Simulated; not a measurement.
Level of theory: DFT PBE, scalar-relativistic, plane waves, PAW, and for the lanthanide a 4f-in-core norm-conserving potential. Settings: cutoff 660 eV, Γ-centred meshes spaced at most about 0.3 Å⁻¹, and about 0.25 Å⁻¹ or finer for metals (2π included), Gaussian smearing. No spin polarisation.

Temperature and zero-point effects are left out.

Question: Which of these relaxed structures of PrMo₂ is the lowest in energy?
A.

```xyz
6
Lattice="3.5497 0.0000 0.0000 0.0000 3.5497 0.0000 0.0000 0.0000 11.4274" Properties=species:S:1:pos:R:3 pbc="T T T"
Pr    0.0000    0.0000    0.0000
Pr    1.7749    1.7749    5.7137
Mo    0.0000    1.7749    3.0847
Mo    0.0000    1.7749    8.7984
Mo    1.7749    0.0000    8.3427
Mo    1.7749    0.0000    2.6290
```

B.

```xyz
3
Lattice="3.0194 0.0000 0.0000 0.0000 3.0194 0.0000 0.0000 0.0000 7.3295" Properties=species:S:1:pos:R:3 pbc="T T T"
Pr    0.0000    0.0000    0.0000
Mo    1.5097    1.5097    4.7536
Mo    1.5097    1.5097    2.5759
```

Answer: A. The other, B, lies 0.34 eV/atom higher. Forms: A P4_2/nmc; B P4/mmm. Counting all near atoms (those within 1.25 times the shortest distance at each site; a plus sign parts nearer from farther groups): A has Pr 4+8, Mo 4+2; B has Pr 4+8, Mo 1. Both come from invented guesses. The lowest form computed isn't among them: it has the MoSi2 (C11b) type, space group I4/mmm (No. 139), 20.9 Å³/atom and lies 0.36 eV/atom below the best shown. Even the lowest of the cells shown lies +0.73 eV/atom against the elements.

Cells relaxed within their symmetry can be saddle points. Some structure types and database cells were kept out of the candidates from the start, so a known form may be missing.

The lanthanide is trivalent by construction, without f bands, f moments or other valences. The reference runs of the other elements, and any phases without the lanthanide, used 420 eV, which shifts energies against them by under 10 meV/atom. The lanthanide's reference is the lowest of its hcp, dhcp and fcc cells.
